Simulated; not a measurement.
Method: DFT PBE, scalar-relativistic, plane waves, PAW, and for the lanthanide a 4f-in-core norm-conserving potential. Settings: cutoff 660 eV, Γ-centred meshes spaced at most about 0.3 Å⁻¹, and about 0.25 Å⁻¹ or finer for metals (2π included), Gaussian smearing. No spin polarisation in the final relaxations.

All energies are static (0 K, no zero-point motion).

Two forms of PrSi2Pt were relaxed alike.

A.

```xyz
4
Lattice="4.6189 0.0000 0.0000 -2.3094 4.0001 0.0000 0.0000 0.0000 4.6775" Properties=species:S:1:pos:R:3 pbc="T T T"
Pr    2.3094    1.3334    0.0000
Si    0.0000    0.0000    0.0000
Si    0.0000    0.0000    2.3388
Pt    0.0000    2.6667    2.3388
```

B.

```xyz
4
Lattice="3.0610 0.0000 0.0000 -1.5305 2.6509 0.0000 0.0000 0.0000 10.5223" Properties=species:S:1:pos:R:3 pbc="T T T"
Pr    0.0000    0.0000    0.0000
Si    0.0000    0.0000    2.9269
Si    0.0000    0.0000    7.5954
Pt    0.0000    0.0000    5.2612
```

Task: Which is lower in energy, and by how much?

Result: A is lower, by 0.53 eV/atom. A has space group P-6m2 (No. 187), 21.6 Å³/atom and no gap on its mesh; B has space group P6/mmm (No. 191), 21.3 Å³/atom and no gap. Counting Si atoms around Pr and Pt (those within 1.25 times the shortest such distance or 1.15 times the sum of covalent radii, 1.27 where that leaves under three; a plus sign parts nearer from farther groups), A has Pr 3+6, Pt 3 and B has Pr 2, Pt 2. A holds Si–Si chains (shortest 2.34 Å); in B the shortest Si–Si distance is 3.06 Å. In A, Pr has 3 Si at 2.67 Å, 6 Si at 3.55 Å and 6 Pt at 3.55 Å; Si on its first site is surrounded by 2 Si at 2.34 Å and 3 Pr at 2.67 Å; Pt has 3 Si at 2.67 Å, 6 Si at 3.55 Å and 6 Pr at 3.55 Å; 1 more site not described. In B, around Pr lie 2 Si at 2.93 Å and 6 Pr at 3.06 Å; around Si lie 1 Pt at 2.33 Å, 1 Pr at 2.93 Å and 6 Si at 3.06 Å; Pt has 2 Si at 2.33 Å. Both come from invented guesses. A third cell relaxed alike, in P6/mmm, lies 108 meV/atom below the lower of the two.

These runs have no spin–orbit coupling, which can matter for Pt. Cells relaxed within their symmetry can be saddle points.

The lanthanide is trivalent by construction, without f bands, f moments or other valences.

Time and hardware: 3 of the runs behind this (PBE cell relaxation; inputs of 4 atoms) needed 3 to 6.2 min of wall time each, on one thread of Arm Neoverse N1. Launch command: `dft run input.yaml --threads 1 --pin off --max-ram 2560MiB --backend cpu --events-out ev --progress --plain --runs-dir out`. The hosts were shared, so the times are rough. The program was a development build.
